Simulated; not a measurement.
A run on GaB3Sb4, ordered on the zincblende lattice (R3m) with 8 atoms a cell left the output below. The cell was relaxed beforehand with r2SCAN.

The cell given to it:
```xyz
8
Lattice="1.9223 1.1099 12.7981 -1.9223 1.1099 12.7981 0.0000 -2.2197 12.7981" Properties=species:S:1:pos:R:3 pbc="T T T"
B     1.9223    1.1099   12.6053
B     0.0000    0.0000    9.6043
B     0.0000    0.0000   19.3996
Ga    0.0000    0.0000   28.8510
Sb    0.0000    0.0000   11.8838
Sb    0.0000    0.0000   21.6806
Sb    0.0000    0.0000   31.4688
Sb    0.0000    0.0000    2.0865
```

The output, standing remarks left out:
```
scf.n_extra_bands = 6 over 41 filled bands (N_el = 82.0): the run solves 47 bands
Functional definition: PBE
Crystal: 8 atoms, lattice volume = 163.833 Å³
Basis set: ecut = 420 eV, 3193 PW (Γ), FFT grids on a1−a3, a2−a3, a3
Bands: 47, of which v1, the nominal top of the filled ones, is band 41 counted from 1 (40 counted from 0)
Symmetry: 6 space group operations
Space group: R3m (ITA 160)
k-points: 65 of 512 (time reversal used)
preconditioner: auto → LDOS  [metal: Δε(μ)=0.027 eV  σ=0.020 eV  ℏωp=18.8 eV  β→1.0]
SCF 1 converged in 7 iterations: F = -30185.797161 eV  dr2 = 5.35e-8
SCF converged after 7 iterations
Free energy (F): -30185.797161 eV
Internal energy: -30185.795959 eV  (E = F + TS)
E sigma→0 (E₀):  -30185.796560 eV
Entropy (-TS):   -0.001202 eV (-0.150 meV/atom)
Fermi energy:    10.402634 eV
--- Per-component energies (eV) ---
  E_band       = -694.404124
  E_kinetic    = 1083.506428
  E_local      = -8948.543358
  E_nonlocal   = 1916.040581
  E_hartree    = 4110.264851
  E_xc         = -716.641065
  E_vxc        = -554.539230
  E_paw        = -20534.083362
  E_vpaw       = -2411.394917
  E_ewald      = -7096.339906
  E_smearing   = -0.001202
--- Forces (eV/Å), atoms counted from 1 ---
  atom   1  B       0.00000      0.00000    -0.01848
  atom   2  B       0.00000      0.00000    -0.02829
  atom   3  B       0.00000      0.00000    -0.02703
  atom   4  Ga      0.00000      0.00000      0.14479
  atom   5  Sb      0.00000      0.00000      0.02792
  atom   6  Sb      0.00000      0.00000      0.02529
  atom   7  Sb      0.00000      0.00000      0.12409
  atom   8  Sb      0.00000      0.00000    -0.24836
--- Stress (GPa, compression-positive) ---
        1.439159       0.000000       0.000000
        0.000000       1.439159       0.000000
        0.000000       0.000000       1.735703
  P = ⅓ Tr σ = 1.5380 GPa (15.380 kbar)
--- Band table (eV; the first three rows and the last of 65) ---
  k-point 0: bands = […, 8.4243, 9.0177, 9.0177, 9.5372, 10.6545, 10.6728, 10.6728, 10.9715, 11.1114, 11.9635, …]
  k-point 1: bands = […, 7.8652, 8.0400, 8.8038, 8.9544, 9.4182, 10.2193, 11.4478, 11.5200, 11.7612, 12.2554, …]
  k-point 2: bands = […, 6.9110, 7.3704, 7.3844, 8.2565, 8.6603, 9.4677, 10.8558, 11.3536, 11.7459, 12.2499, …]
  k-point 64: bands = […, 8.3745, 8.3745, 9.0829, 9.0829, 10.5868, 10.5868, 10.6569, 10.9730, 11.3661, 12.5671, …]
```

**Question.** What input produced it? Give the YAML, leaving the band path aside.

**Answer.**
```yaml
crystal:
  # lattice and atoms as above
kpoints:
  mp_grid: { grid: [8, 8, 8] }
hamiltonian:
  xc: pbe
scf:
  occupations: { method: fermi_dirac, width: 0.02 }
  n_extra_bands: 6
output:
  forces: true
  stress: true
  eigenvalues: true
```
A single point prints forces and stress when the output block asks for them. Keys that aren't typed take their defaults; thresholds and the kind of smearing can't be read off these lines.

PBE gives no gap: the lowest nominally empty band dips 0.33 eV below the top of the last filled one (its bottom at F, the top at Γ), so the cell is a metal or semimetal at this level.

Command: `dft run input.yaml --threads 4 --pin off --max-ram 6451MiB --backend cpu --events-out ev --progress --plain --runs-dir out`. Wall time 34 s on 4 threads of Intel(R) Xeon(R) Processor @ 2.50GHz (Skylake/Cascade Lake) (shared host); peak host memory 0.73 GiB.

The calculation is spin-unpolarised, and the structure need not be a phase that has been made.

Spin-orbit coupling is left out, which matters wherever the heavy atoms make up the band edges.

Where bands overlap, v1 and c1 are numbered by the electron count and aren't everywhere filled or empty.
